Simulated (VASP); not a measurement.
**RbCl in VASP 6.6.1, relaxation**

INCAR

```
GGA = PS
LWAVE = .FALSE.
IVDW = 12
ISIF = 3
ISMEAR = -1
NBANDS = 15
LASPH = .TRUE.
IBRION = 2
LCHARG = .FALSE.
PREC = Accurate
LREAL = .FALSE.
EDIFFG = -0.05
NELM = 120
ENCUT = 600
NSW = 40
EDIFF = 1E-7
SIGMA = 0.02
```

KPOINTS

```
KPOINTS created by Atomic Simulation Environment
0
Gamma
6 6 6
0 0 0
```

POSCAR

```
Rb Cl
 1.0000000000000000
     0.0000000000000000    3.7091793316842185    3.7091793316842185
     3.7091793316842185    0.0000000000000000    3.7091793316842185
     3.7091793316842185    3.7091793316842185    0.0000000000000000
 Rb  Cl
   1   1
Cartesian
  0.0000000000000000  0.0000000000000000  0.0000000000000000
  1.8545896658421093  1.8545896658421093  1.8545896658421093
```

The recommended PBE PAW datasets give the neutral cell 16 valence electrons.

Command

```
mpirun -np 1 vasp_std
```

Problem. How does this run end, and what does it give?

Solution. It converged. Results: relaxed cell vector lengths 5.089, 5.089, 5.089 Å; relaxed cell volume 93.18 Å³.

OSZICAR

```
N       E                     dE             d eps       ncg     rms          rms(c)
DAV:   1     0.991540222733E+02    0.99154E+02   -0.68093E+03   480   0.984E+02
DAV:   2     0.221502867047E+01   -0.96939E+02   -0.88347E+02   707   0.169E+02
DAV:   3    -0.691279192548E+01   -0.91278E+01   -0.90821E+01   641   0.551E+01
DAV:   4    -0.716517792658E+01   -0.25239E+00   -0.25231E+00   754   0.903E+00
DAV:   5    -0.716698905679E+01   -0.18111E-02   -0.18111E-02   642   0.837E-01    0.302E+00
DAV:   6    -0.668072641853E+01    0.48626E+00   -0.70449E-01   606   0.367E+00    0.221E+00
DAV:   7    -0.663099835359E+01    0.49728E-01   -0.18900E-01   634   0.195E+00    0.133E+00
DAV:   8    -0.665689238832E+01   -0.25894E-01   -0.29211E-02   628   0.949E-01    0.259E-01
DAV:   9    -0.666407254969E+01   -0.71802E-02   -0.80432E-03   522   0.399E-01    0.153E-01
DAV:  10    -0.666697754021E+01   -0.29050E-02   -0.18466E-03   502   0.254E-01    0.296E-02
...
DAV:   3    -0.666991321560E+01    0.39241E-01   -0.98358E-02   588   0.175E+00    0.477E-01
DAV:   4    -0.666976150106E+01    0.15171E-03   -0.15300E-02   765   0.541E-01    0.173E-01
DAV:   5    -0.667010434150E+01   -0.34284E-03   -0.48830E-04   652   0.146E-01    0.938E-02
DAV:   6    -0.667024671623E+01   -0.14237E-03   -0.15798E-04   628   0.943E-02    0.282E-02
DAV:   7    -0.667025421222E+01   -0.74960E-05   -0.88722E-06   524   0.231E-02    0.697E-03
DAV:   8    -0.667025321398E+01    0.99824E-06   -0.61724E-07   713   0.659E-03    0.129E-03
DAV:   9    -0.667025355532E+01   -0.34134E-06   -0.15890E-07   478   0.276E-03    0.574E-04
DAV:  10    -0.667025370814E+01   -0.15282E-06   -0.14120E-07   472   0.259E-03    0.236E-04
DAV:  11    -0.667025367353E+01    0.34610E-07   -0.13679E-09   506   0.304E-04
   3 F= -.69554276E+01 E0= -.69554276E+01  d E =-.302097E-01
```

Standard output (part)

```
POSCAR found type information on POSCAR RbCl
 POSCAR found :  2 types and       2 ions
 LDA part: xc-table for (Slater+PW92), standard interpolation
 POSCAR, INCAR and KPOINTS ok, starting setup
 WAVECAR not read
 entering main loop
 curvature:   0.00 expect dE= 0.000E+00 dE for cont linesearch  0.000E+00
 search vector abs. value=  0.256E-01
 bond charge predicted
 trial-energy change:   -0.020638  1 .order   -0.020362   -0.025618   -0.015106
 bond charge predicted
 curvature:  -1.14 expect dE=-0.158E-03 dE for cont linesearch -0.158E-03
 trial: gam=-0.06800 g(F)=  0.105E-47 g(S)=  0.138E-03 ort = 0.188E-02 (trialstep = 0.122E+01)
 search vector abs. value=  0.743E-06
 reached required accuracy - stopping structural energy minimisation
```

| ionic step | ΔE (meV/atom) | volume (Å³) | largest force (eV/Å) | pressure (GPa) | electronic steps |
| --- | --- | --- | --- | --- | --- |
| 1 | 0.0 | 102.06 | 0.000 | -0.93 | 15 |
| 2 | -10.3 | 97.73 | 0.000 | -0.58 | 11 |
| 3 | -15.1 | 93.18 | 0.000 | -0.08 | 11 |

On sound settings the PBEsol relaxation ends at 96.90 Å³.

The VASP run behind this (2 atoms in its input) needed 1.7 min (wall time) on one MPI rank of Intel Xeon Platinum 8488C. The host was shared with other jobs.
